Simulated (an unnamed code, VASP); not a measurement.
**CsH: VASP beside the unnamed code**

```
Cs H
1.0
     0.00000    3.61086    3.61086
     3.61086    0.00000    3.61086
     3.61086    3.61086    0.00000
Cs H
1 1
Cartesian
  0.0000 0.0000 0.0000
  1.8054 1.8054 1.8054
```

Change from the starting cell: hydrostatic strain +3.3%.

Alike in both runs: task single point; functional PBE; k mesh 6 × 6 × 6; occupations fermi-dirac, width 0.02 eV; no spin polarisation.

|  | VASP | unnamed code |
| --- | --- | --- |
| version | VASP 6.6.1 | unnamed code |
| potentials or method | VASP PAW PBE potentials, release 64 (Cs_sv, H) | plane waves, PAW |
| plane-wave cutoff (eV) | 520 | 420 |
| valence electrons in the cell | 10 | 10 |

```csv
,VASP,unnamed code,unnamed code less VASP
gap on the k mesh at the Fermi level (eV),2.92,2.92,+0.002
pressure (GPa),-0.5,-0.5,+0.01
```

With one functional, cell and mesh, what is left measures potentials, basis and numerics.

Caveats: spin-orbit coupling is left out, which moves the levels of the heavy elements. A k mesh can miss the band edges.
